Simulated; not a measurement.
Computed with an electronic-structure code, DFT PBE, scalar-relativistic, plane waves, PAW. All cells share a 420 eV cutoff and Γ-centred k meshes spaced about 0.3 Å⁻¹ or finer (0.25 for metals, 2π included). No spin polarisation.

These are static total energies at zero pressure.

Two relaxed structures of Zn7O:

A.

```xyz
8
Lattice="4.5540 0.0000 0.0000 -2.2770 3.9439 0.0000 0.0000 0.0000 7.4912" Properties=species:S:1:pos:R:3 pbc="T T T"
Zn    2.9984    0.0000    1.5702
Zn   -1.4992    2.5967    1.5702
Zn    0.7778    1.3472    1.5702
Zn    2.9984    0.0000    5.9210
Zn   -1.4992    2.5967    5.9210
Zn    0.7778    1.3472    5.9210
Zn    0.0000    0.0000    3.7456
O     0.0000    0.0000    0.0000
```

B.

```xyz
8
Lattice="2.9928 0.0000 0.0000 -1.4964 2.5919 0.0000 0.0000 0.0000 15.3184" Properties=species:S:1:pos:R:3 pbc="T T T"
Zn    0.0000    1.7279   11.2408
Zn    1.4964    0.8640   13.2816
Zn    0.0000    1.7279    7.1038
Zn    0.0000    0.0000    9.1634
Zn    0.0000    0.0000   15.2577
Zn    0.0000    1.7279    2.8533
Zn    0.0000    0.0000    5.0136
O     0.0000    0.0000    1.8628
```

Problem. Which would you expect to be lower, and how large is the difference?

Solution. B is lower, by 146 meV/atom. A has space group P-62m (No. 189), 16.8 Å³/atom and no gap on its mesh; B has space group P3m1 (No. 156), 14.9 Å³/atom and no gap. Counting Zn atoms around O (those within 1.25 times the shortest such distance or 1.15 times the sum of covalent radii), A has O 6 and B has O 4. The denser one is the lower, and pressure would at first widen the difference. Both come from trial cells of a structure search.

Trial moments fell under 0.15 μB along the way in P-62m and P3m1; another start might hold them. Cells relaxed within their symmetry can be saddle points.

Wall-clock times, where recorded: PBE single point (4 runs, 8 atoms), 30 to 60 s each on one thread; PBE cell relaxation (2 runs, 8 atoms), 5 to 8.2 min each on one thread; PBE phonon run, 13 min on 3 threads. They ran on AMD EPYC (Zen 3). Launch command of the longest: `dft run input.yaml --threads 3 --pin off --max-ram 7680MiB --backend cpu --events-out ev --progress --plain --runs-dir out`. This isn't a like-for-like benchmark. The hosts were shared with other jobs. The program was a development build.
